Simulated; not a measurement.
Input

```yaml
crystal:
  lattice:
    - [0.0, 2.7835023068, 2.7835023068]
    - [2.7835023068, 0.0, 2.7835023068]
    - [2.7835023068, 2.7835023068, 0.0]
  atoms:
    - { symbol: Ca, position: [0.0, 0.0, 0.0] }
hamiltonian:
  xc: r2scan
  pseudopotentials:
    kind: paw
    paw:
      Ca: "pseudopotentials/Ca.paw"
basis:
  ecutwfc: 500
  fft_grid_basis: typed
kpoints:
  mp_grid: { grid: [10, 10, 10], shift: [0, 0, 0] }
magnetization:
  spin_polarized: false
scf:
  occupations: { method: cold, width: 0.3 }
  lower_state_search: "off"
output:
  stress: true
```

Terminal output

```
Engine: dft, aarch64-unknown-linux-gnu
Pseudopotentials: kind: paw
Pseudopotential: Ca, paw, valence charge 10, recommended cutoff 500 eV (meta_gga) 
Functional definition: r2SCAN
  parameter k0 = 0.174
  parameter k1 = 0.065
  parameter a1 = 4.9479
  exchange = r2scan_x(k0 = k0, k1 = k1, a1 = a1)
  correlation = r2scan_c
Crystal: 1 atoms, lattice volume = 43.133 Å³
Basis set: ecut = 500 eV, 1067 PW (Γ), exchange–correlation on 120×120×120 points (64 copies of the dense FFT grid, shifted against one another)
Bands: 9, of which v1, the nominal top of the filled ones, is band 5 counted from 1 (4 counted from 0)
Symmetry: 48 space group operations
Space group: Fm-3m (ITA 225), of the structure as read, at distance tolerance 3.5e-5 Å
k-points: 47 of 1000
Non-local potential: Ca, projectors of the file, l = 0: 3, l = 1: 2, l = 2: 2
PAW form: soft (Blöchl's): semilocal exchange-correlation on the pseudo side does not see the compensation charge
PAW frozen core: Ca, regenerated for the run's functional (the file was generated under x = pbe(κ = 0.804, μ = 0.2195149727645171), c = pbe(β = 0.06672455060314922))
PAW one-centre angular grid: Ca, 302 points (default); XC on 160 Gauss nodes
Initial density: superposition of atomic densities (neutral atoms: chi_scale 0, normalization atom), corrected by the library's trained network
Initial wavefunctions: pseudopotential atomic-orbital guess
Functional: x = r2scan, c = r2scan; τ floored in thin density (d = 2e-4 eV/Å³)
SCF iter   1: F=—  HF=-1821.660878 eV  |F-HF|=—  |Δ(HF+E_count)|=         —  Δρ=4.42e-3  dr2=8.82e-3  dr2_τ=1.10e-3  ethr=1.77e-3  ⟨swp⟩=5.2  Hψ=3191  notcnv=0
SCF iter   2: F=—  HF=-1821.677745 eV  |F-HF|=—  |Δ(HF+E_count)|=   1.69e-2  S|Δr|=    0.00e0  Δρ=2.35e-3  dr2=3.15e-3  dr2_τ=6.16e-5  ethr=8.82e-5  ⟨swp⟩=2.8  Hψ=993  notcnv=0
SCF iter   3: F=—  HF=-1821.677381 eV  |F-HF|=—  |Δ(HF+E_count)|=   3.65e-4  S|Δr|=    0.00e0  Δρ=2.53e-4  dr2=3.61e-5  dr2_τ=8.40e-6  ethr=3.15e-5  ⟨swp⟩=2.5  Hψ=642  notcnv=0
SCF iter   4: F=—  HF=-1821.677419 eV  |F-HF|=—  |Δ(HF+E_count)|=   3.79e-5  S|Δr|=    0.00e0  Δρ=6.42e-5  dr2=1.78e-6  dr2_τ=2.40e-7  ethr=3.61e-7  ⟨swp⟩=2.0  Hψ=631  notcnv=0
SCF iter   5: F=—  HF=-1821.677418 eV  |F-HF|=—  |Δ(HF+E_count)|=   5.51e-7  S|Δr|=    0.00e0  Δρ=2.20e-5  dr2=1.43e-7  dr2_τ=2.06e-8  ethr=1.78e-8  ⟨swp⟩=3.0  Hψ=663  notcnv=0
SCF iter   6: F=-1821.677418 eV  HF=-1821.677418 eV  |F-HF|=1.64e-10  |Δ(HF+E_count)|=   7.82e-8  S|Δr|=    0.00e0  Δρ=2.00e-6  dr2=1.79e-9  dr2_τ=1.33e-10  ethr=1.00e-9  ⟨swp⟩=4.1  Hψ=1152  notcnv=0
SCF 1 converged in 6 iterations: F = -1821.677418 eV  dr2 = 1.79e-9
SCF converged after 6 iterations
Stability not checked: this state was not tested for a lower state beside it, because cold or Methfessel-Paxton smearing, or corrected tetrahedra, fill the levels in a way that the test cannot read (fill_not_monotonic; see scf.lower_state_search)
Free energy (F): -1821.677418 eV
Harris-Foulkes:  -1821.677418 eV  (|F-HF|=1.64e-10)
Internal energy: -1821.674482 eV  (E = F + TS)
E sigma→0 (E₀):  -1821.676440 eV
Entropy (-TS):   -0.002936 eV (-2.936 meV/atom)
Fermi energy:    4.836950 eV
--- Per-component energies (eV) ---
  E_band       = -185.836430
  E_kinetic    = 274.873827
  E_local      = -852.925433  (includes V_loc(G=0)·N_el)
  E_nonlocal   = 63.133164
  E_hartree    = 284.887946
  E_xc         = -134.794515
  E_vxc        = -191.123331  (∫ρ·V_xc dr)
  E_paw        = -863.667299  (= ΣΔE_a)
  E_vpaw       = -61.145739  (= ΣTr[D̂ρ^β])
  E_aug_tail   = -0.000004  (compensation charges beyond the density's cutoff)
  E_vtau       = 11.575285  (kinetic-family band-sum trace: ∫τ·v_τ [+ j·A + Jᵃ·Aᵃ] dr)
  E_ewald      = -592.961503
  E_core_change = -0.220665  (= ΣΔE_core)
  E_smearing   = -0.002936  (= −TS)
  E_closure    = 0.000000  (closes the sum)
  Σ components = -1821.677418   (vs F -1821.677418, Δ=0.00e0)
--- Stress (GPa, compression-positive) ---
       -0.002797      -0.000000      -0.000000
       -0.000000      -0.002797      -0.000000
        0.000000      -0.000000      -0.002797
  P = ⅓ Tr σ = -0.0028 GPa (-0.028 kbar)
```

Command:

```sh
dft run input.yaml --threads 2 --pin off --max-ram 5120MiB --backend cpu --events-out ev --progress --plain --runs-dir out
```

On 2 threads of Arm Neoverse V1 (shared host) this took about 1.5 s of wall time and 2.8 s of CPU time, with 0.38 GiB at the peak.
